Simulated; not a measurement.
input.yaml

```yaml
crystal:
  lattice:
    - [2.5155267765, 0.0, 0.0]
    - [0.0, 2.5155267765, 0.0]
    - [0.0, 0.0, 3.8572214888]
  atoms:
    - { symbol: Fe, position: [0.0, 1.0, 0.0], spin: 1.626 }
    - { symbol: Fe, position: [0.5, 0.5, 0.5], spin: -1.626 }
hamiltonian:
  xc: blyp
  pseudopotentials:
    kind: paw
    paw:
      Fe: "pseudopotentials/Fe.paw"
basis:
  ecutwfc: 420
  fft_grid_basis: typed
kpoints:
  mp_grid: { grid: [14, 14, 10], shift: [0, 0, 0] }
magnetization:
  spin_polarized: true
scf:
  occupations: { method: fermi_dirac, width: 0.05 }
  lower_state_search: "off"
output:
  stress: true
```

Output

```
Engine: dft, x86_64-unknown-linux-gnu
Pseudopotentials: kind: paw
Pseudopotential: Fe, paw, valence charge 16, recommended cutoff 420 eV (normal) 
Functional definition: BLYP
  parameter beta = 0.0042
  parameter a = 0.04918
  parameter b = 0.132
  parameter c = 0.2533
  parameter d = 0.349
  exchange = b88_x(beta = beta)
  correlation = lyp_c(a = a, b = b, c = c, d = d)
Crystal: 2 atoms, lattice volume = 24.408 Å³
Basis set: ecut = 420 eV, 485 PW (Γ), exchange–correlation on 36×36×54 points (8 copies of the dense FFT grid, shifted against one another)
Bands: 22, of which v1, the nominal top of the filled ones, is band 16 counted from 1 (15 counted from 0)
Symmetry: 16 space group operations
Space group: P4/mmm (ITA 123), of the structure as read, at distance tolerance 2.9e-5 Å
Magnetic group: BNS 123.350 (UNI 1010), of the structure as read, at distance tolerance 2.9e-5 Å
k-points: 216 of 1960
Non-local potential: Fe, projectors of the file, l = 0: 3, l = 1: 2, l = 2: 3, l = 3: 1
PAW form: soft (Blöchl's): semilocal exchange-correlation on the pseudo side does not see the compensation charge
PAW frozen core: Fe, regenerated for the run's functional, and the local potential with it (the file was generated under x = pbe(κ = 0.804, μ = 0.2195149727645171), c = pbe(β = 0.06672455060314922))
PAW one-centre angular grid: Fe, 590 points (default); XC on 64 Gauss nodes
Initial density: superposition of atomic densities (chi_scale 0.1, normalization cell)
Starting moments: Σ|m| = 3.252 μB on 2 of 2 sites
Starting magnetic order: antiferromagnet; a translation exchanges its spin sublattices: spin-degenerate at every k-point
Initial wavefunctions: pseudopotential atomic-orbital guess
Functional: x = b88, c = lyp
the translation (0.5, 0.5, 0.5) carries every atom to within crystal.symmetry.tolerance of an atom of its element with the starting moment reversed, but both spin channels are solved: the dense FFT box has an odd point count along it
iter 1 solved again at ethr=1.26e-3 eV; its pass at ethr=3.10e-3 eV (dr2=4.03e-1 eV) is discarded
SCF iter   1: F=—  HF=-8975.989025 eV  |F-HF|=—  |Δ(HF+E_count)|=         —  Δρ=3.43e-2 (↑3.43e-2 ↓3.43e-2)  dr2=4.03e-1  dr2_m=8.87e-2  M=0.000 μB ∫|m|=3.256 μB  β_m=1.00  ethr=1.26e-3  ⟨swp⟩=1.0  Hψ=48162  notcnv=0
SCF iter   2: F=—  HF=-8975.967182 eV  |F-HF|=—  |Δ(HF+E_count)|=   2.18e-2  Δρ=1.68e-2 (↑1.68e-2 ↓1.68e-2)  dr2=7.60e-2  dr2_m=2.81e-2  M=-0.000 μB ∫|m|=3.444 μB  β_m=1.00  ethr=1.26e-3  ⟨swp⟩=2.9  Hψ=15729  notcnv=0
SCF iter   3: F=—  HF=-8975.954507 eV  |F-HF|=—  |Δ(HF+E_count)|=   1.27e-2  Δρ=7.39e-3 (↑7.39e-3 ↓7.39e-3)  dr2=8.52e-3  dr2_m=7.83e-3  M=0.000 μB ∫|m|=3.541 μB  β_m=1.00  ethr=2.38e-4  ⟨swp⟩=2.2  Hψ=15123  notcnv=0
SCF iter   4: F=—  HF=-8975.979677 eV  |F-HF|=—  |Δ(HF+E_count)|=   2.52e-2  Δρ=4.15e-3 (↑4.15e-3 ↓4.06e-3)  dr2=8.73e-4  dr2_m=3.20e-3  M=-0.000 μB ∫|m|=3.603 μB  β_m=1.00  ethr=2.66e-5  ⟨swp⟩=2.3  Hψ=19430  notcnv=0  defer=14
SCF iter   5: F=—  HF=-8976.009308 eV  |F-HF|=—  |Δ(HF+E_count)|=   2.96e-2  Δρ=3.59e-3 (↑2.88e-3 ↓3.59e-3)  dr2=1.02e-3  dr2_m=1.90e-3  M=0.003 μB ∫|m|=3.649 μB  β_m=1.00  ethr=2.73e-6  ⟨swp⟩=2.0  Hψ=17863  notcnv=0  defer=18
SCF iter   6: F=—  HF=-8976.028541 eV  |F-HF|=—  |Δ(HF+E_count)|=   1.92e-2  Δρ=3.43e-3 (↑3.43e-3 ↓2.19e-3)  dr2=1.62e-3  dr2_m=1.29e-3  M=-0.004 μB ∫|m|=3.685 μB  β_m=0.30  ethr=2.73e-6  ⟨swp⟩=2.2  Hψ=15427  notcnv=0  defer=18
Mixer restart at iter 6: flushing history
spin-set hold released at iteration 6 (site moments contracting): the magnetisation degrees of freedom join the quasi-Newton model from the next iteration; the mixer history was flushed
SCF iter   7: F=—  HF=-8976.044974 eV  |F-HF|=—  |Δ(HF+E_count)|=   1.64e-2  Δρ=9.09e-3 (↑3.60e-3 ↓9.09e-3)  dr2=3.94e-2  dr2_m=2.85e-3  M=0.035 μB ∫|m|=3.710 μB  β_m=0.52  ethr=2.73e-6  ⟨swp⟩=2.0  Hψ=17157  notcnv=0  defer=18
SCF iter   8: F=—  HF=-8976.251132 eV  |F-HF|=—  |Δ(HF+E_count)|=   2.06e-1  Δρ=6.72e-2 (↑6.60e-2 ↓6.72e-2)  dr2=4.75e0  dr2_m=5.46e-2  M=-0.311 μB ∫|m|=3.680 μB  β_m=0.06  ethr=2.73e-6  ⟨swp⟩=3.1  Hψ=24673  notcnv=0  defer=19  recentre
SCF iter   9: F=—  HF=-8976.050572 eV  |F-HF|=—  |Δ(HF+E_count)|=   2.01e-1  Δρ=3.76e-3 (↑3.76e-3 ↓3.44e-3)  dr2=1.31e-4  dr2_m=2.82e-3  M=0.001 μB ∫|m|=3.729 μB  β_m=0.20  ethr=2.73e-6  ⟨swp⟩=2.8  Hψ=23883  notcnv=0  defer=21
SCF iter  10: F=—  HF=-8976.058218 eV  |F-HF|=—  |Δ(HF+E_count)|=   7.65e-3  Δρ=3.89e-3 (↑3.89e-3 ↓3.45e-3)  dr2=1.92e-4  dr2_m=2.93e-3  M=-0.002 μB ∫|m|=3.767 μB  β_m=0.44  ethr=4.09e-7  ⟨swp⟩=2.0  Hψ=17301  notcnv=0  defer=21
SCF iter  11: F=—  HF=-8976.064653 eV  |F-HF|=—  |Δ(HF+E_count)|=   6.44e-3  Δρ=4.32e-3 (↑4.32e-3 ↓3.59e-3)  dr2=9.95e-3  dr2_m=1.98e-4  M=-0.019 μB ∫|m|=3.828 μB  β_m=0.50  ethr=4.09e-7  ⟨swp⟩=3.1  Hψ=21676  notcnv=0  defer=21
SCF iter  12: F=—  HF=-8976.063148 eV  |F-HF|=—  |Δ(HF+E_count)|=   1.51e-3  Δρ=8.57e-4 (↑6.57e-4 ↓8.57e-4)  dr2=8.09e-5  dr2_m=9.91e-5  M=-0.017 μB ∫|m|=3.879 μB  β_m=0.63  ethr=4.09e-7  ⟨swp⟩=3.1  Hψ=21126  notcnv=0  defer=21
SCF iter  13: F=—  HF=-8976.063209 eV  |F-HF|=—  |Δ(HF+E_count)|=   6.13e-5  Δρ=5.51e-4 (↑4.41e-4 ↓5.51e-4)  dr2=5.26e-5  dr2_m=4.23e-5  M=-0.017 μB ∫|m|=3.887 μB  β_m=0.82  ethr=2.53e-7  ⟨swp⟩=2.2  Hψ=11142  notcnv=0  defer=21
SCF iter  14: F=—  HF=-8976.063270 eV  |F-HF|=—  |Δ(HF+E_count)|=   6.12e-5  Δρ=4.22e-4 (↑3.62e-4 ↓4.22e-4)  dr2=9.67e-5  dr2_m=1.54e-5  M=-0.012 μB ∫|m|=3.895 μB  β_m=0.91  ethr=1.64e-7  ⟨swp⟩=2.4  Hψ=15182  notcnv=0  defer=21
SCF iter  15: F=—  HF=-8976.063276 eV  |F-HF|=—  |Δ(HF+E_count)|=   5.67e-6  Δρ=3.90e-4 (↑3.90e-4 ↓3.53e-4)  dr2=1.04e-4  dr2_m=9.09e-6  M=-0.007 μB ∫|m|=3.896 μB  β_m=0.95  ethr=1.64e-7  ⟨swp⟩=1.1  Hψ=9515  notcnv=0  defer=21
SCF iter  16: F=—  HF=-8976.063275 eV  |F-HF|=—  |Δ(HF+E_count)|=   1.23e-6  Δρ=2.44e-4 (↑1.99e-4 ↓2.44e-4)  dr2=3.29e-5  dr2_m=3.81e-6  M=-0.006 μB ∫|m|=3.896 μB  β_m=0.98  ethr=1.64e-7  ⟨swp⟩=1.0  Hψ=9484  notcnv=0  defer=21
SCF iter  17: F=—  HF=-8976.063275 eV  |F-HF|=—  |Δ(HF+E_count)|=   6.49e-8  Δρ=1.79e-5 (↑1.79e-5 ↓1.04e-5)  dr2=3.01e-8  dr2_m=3.03e-8  M=-0.001 μB ∫|m|=3.895 μB  β_m=0.99  ethr=1.03e-7  ⟨swp⟩=1.3  Hψ=9634  notcnv=0  defer=21
SCF iter  18: F=—  HF=-8976.063275 eV  |F-HF|=—  |Δ(HF+E_count)|=   3.49e-7  Δρ=8.99e-5 (↑8.93e-5 ↓8.99e-5)  dr2=7.65e-6  dr2_m=2.36e-7  M=-0.000 μB ∫|m|=3.895 μB  β_m=0.99  ethr=9.40e-11  ⟨swp⟩=2.0  Hψ=16748  notcnv=0  defer=21
SCF iter  19: F=—  HF=-8976.063275 eV  |F-HF|=—  |Δ(HF+E_count)|=   2.88e-7  Δρ=1.40e-5 (↑1.40e-5 ↓1.35e-5)  dr2=2.08e-7  dr2_m=1.27e-9  M=-0.000 μB ∫|m|=3.895 μB  β_m=0.77  ethr=9.40e-11  ⟨swp⟩=2.1  Hψ=16722  notcnv=0  defer=21
SCF iter  20: F=-8976.063275 eV  HF=-8976.063275 eV  |F-HF|=9.19e-9  |Δ(HF+E_count)|=   7.37e-9  Δρ=4.11e-6 (↑3.71e-6 ↓4.11e-6)  dr2=1.06e-8  dr2_m=1.15e-9  M=-0.000 μB ∫|m|=3.895 μB  ethr=9.40e-11  ⟨swp⟩=3.0  Hψ=25064  notcnv=0
SCF 1 converged in 20 iterations: F = -8976.063275 eV  dr2 = 1.06e-8
SCF converged after 20 iterations
Magnetization: -0.0001 μB (15.9999 up, 16.0001 down)
Absolute magnetization: 3.8954 μB (∫|ρ↑−ρ↓|, with the PAW one-centre terms)
Spin contamination: 1.5273 ħ² per cell (⟨S²⟩ above its minimum at these occupations)
Per-site moments (μB) at R_I (Å): [(1.882146111121948, 1.0376547953062498), (-1.882269636256907, 1.0376547953062498)]
Free energy (F): -8976.063275 eV
Harris-Foulkes:  -8976.063275 eV  (|F-HF|=9.19e-9)
Internal energy: -8976.037676 eV  (E = F + TS)
E sigma→0 (E₀):  -8976.050475 eV
Entropy (-TS):   -0.025599 eV (-12.800 meV/atom)
Fermi energy:    17.699005 eV
--- Per-component energies (eV) ---
  E_band       = -456.685950
  E_kinetic    = 699.092300
  E_local      = -4305.434365  (includes V_loc(G=0)·N_el)
  E_nonlocal   = 432.251501
  E_hartree    = 1804.252227
  E_xc         = -231.299057
  E_vxc        = -297.104852  (∫ρ·V_xc dr)
  E_paw        = -2751.149756  (= ΣΔE_a)
  E_vpaw       = -593.992380  (= ΣTr[D̂ρ^β])
  E_aug_tail   = 0.001655  (compensation charges beyond the density's cutoff)
  E_ewald      = -4623.772078
  E_core_change = 0.019898  (= ΣΔE_core)
  E_smearing   = -0.025599  (= −TS)
  E_closure    = 0.000000  (closes the sum)
  Σ components = -8976.063275   (vs F -8976.063275, Δ=0.00e0)
--- Stress (GPa, compression-positive) ---
      -11.887220       0.000000       0.000000
        0.000000     -11.887220       0.000000
        0.000000       0.000000      -8.580892
  P = ⅓ Tr σ = -10.7851 GPa (-107.851 kbar)
```

The BLYP equation of state behind this (2 atoms in its input) took 7.2 s of wall time on 2 threads of Intel Xeon 6975P-C (Granite Rapids). The host was shared with other jobs. The program was a development build.
